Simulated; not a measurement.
The calculation used DFT PBE, scalar-relativistic, plane waves, PAW. Several structures of Li3B were relaxed, and the powder pattern of one of them was computed from 10° to 70° in 2θ (λ = 1.5406 Å; lines under 1 % are left out).

Cu Kα1 powder pattern (kinematic, no thermal factors).
```tsv
2θ (°)	relative intensity
27.32	8
31.65	3
45.37	100
66.11	15
```

Problem. Which structure gives it?
1.

```cif
data_structure
_symmetry_space_group_name_H-M 'P2_1/m'
_symmetry_Int_Tables_number 11
_cell_length_a 6.3850
_cell_length_b 3.0698
_cell_length_c 6.4922
_cell_angle_alpha 90.000
_cell_angle_beta 115.765
_cell_angle_gamma 90.000
_cell_volume 114.60
loop_
_atom_site_label
_atom_site_type_symbol
_atom_site_symmetry_multiplicity
_atom_site_Wyckoff_symbol
_atom_site_fract_x
_atom_site_fract_y
_atom_site_fract_z
_atom_site_occupancy
Li1 Li 2 e 0.11156 0.75000 0.85242 1
Li2 Li 2 e 0.66157 0.25000 0.74809 1
Li3 Li 2 e 0.74772 0.75000 0.38289 1
B1 B 2 e 0.51604 0.75000 0.97944 1
```

2.

```cif
data_structure
_symmetry_space_group_name_H-M 'Fm-3m'
_symmetry_Int_Tables_number 225
_cell_length_a 5.6489
_cell_length_b 5.6489
_cell_length_c 5.6489
_cell_angle_alpha 90.000
_cell_angle_beta 90.000
_cell_angle_gamma 90.000
_cell_volume 180.25
loop_
_atom_site_label
_atom_site_type_symbol
_atom_site_symmetry_multiplicity
_atom_site_Wyckoff_symbol
_atom_site_fract_x
_atom_site_fract_y
_atom_site_fract_z
_atom_site_occupancy
Li1 Li 8 c 0.25000 0.25000 0.75000 1
Li2 Li 4 b 0.50000 0.00000 0.00000 1
B1 B 4 a 0.00000 0.00000 0.00000 1
```

3.

```cif
data_structure
_symmetry_space_group_name_H-M 'P6_3/mmc'
_symmetry_Int_Tables_number 194
_cell_length_a 5.1792
_cell_length_b 5.1792
_cell_length_c 4.0971
_cell_angle_alpha 90.000
_cell_angle_beta 90.000
_cell_angle_gamma 120.000
_cell_volume 95.18
loop_
_atom_site_label
_atom_site_type_symbol
_atom_site_symmetry_multiplicity
_atom_site_Wyckoff_symbol
_atom_site_fract_x
_atom_site_fract_y
_atom_site_fract_z
_atom_site_occupancy
Li1 Li 6 h 0.81945 0.63890 0.25000 1
B1 B 2 c 0.33333 0.66667 0.25000 1
```

Solution. 2. Its strongest line, at 2θ = 45.37°, has d = λ/(2 sin θ) = 1.997 Å and is the (2 2 0) reflection of the conventional Fm-3m cell with a = 5.649 Å. The others have their strongest lines at 15.1° (1); 46.1° (3).

The cells needn't be stable.
